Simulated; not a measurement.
Theory: DFT PBE, scalar-relativistic, plane waves, PAW. All cells share a 420 eV cutoff and Γ-centred k meshes spaced about 0.3 Å⁻¹ or finer (0.25 for metals, 2π included). No spin polarisation.

A search over trial structures of MgCd₄S₃ gave this relaxed cell.

```cif
data_structure
_symmetry_space_group_name_H-M 'P-3m1'
_symmetry_Int_Tables_number 164
_cell_length_a 3.8450
_cell_length_b 3.8450
_cell_length_c 14.6915
_cell_angle_alpha 90.000
_cell_angle_beta 90.000
_cell_angle_gamma 120.000
_cell_volume 188.10
loop_
_atom_site_label
_atom_site_type_symbol
_atom_site_symmetry_multiplicity
_atom_site_Wyckoff_symbol
_atom_site_fract_x
_atom_site_fract_y
_atom_site_fract_z
_atom_site_occupancy
Mg1 Mg 1 a 0.00000 0.00000 0.00000 1
Cd1 Cd 2 d 0.66667 0.33333 0.39191 1
Cd2 Cd 2 d 0.66667 0.33333 0.20838 1
S1 S 1 b 0.00000 0.00000 0.50000 1
S2 S 2 d 0.33333 0.66667 0.09921 1
```

Task: Is this structure dynamically stable?

Result: As far as tested, yes. The phonons on a 2×2×1 q mesh of the computed 8-atom cell show no imaginary mode. After random moves of the atoms it relaxes back. The optical modes at Γ run from 20 to 292 cm⁻¹ without the long-range field that lifts LO modes in polar insulators. Mg has 6 S at 2.66 Å; around Cd on its first site lie 1 Cd at 2.70 Å and 3 S at 2.73 Å; Cd on its second site has 1 Cd at 2.70 Å and 3 S at 2.74 Å; S on a site of symmetry -3m is surrounded by 6 Cd at 2.73 Å; 1 more site not described.

Wall times, where recorded: PBE cell relaxation (8 atoms), 93 s on one thread; PBE phonon run, 31 min on 3 threads. They ran on Intel Xeon Platinum 8259CL (Skylake/Cascade Lake). Launch command of the longer: `dft run input.yaml --threads 3 --pin off --max-ram 7680MiB --backend cpu --events-out ev --progress --plain --runs-dir out`. This isn't a like-for-like benchmark. The hosts were shared, so the times are rough. The program was a development build.
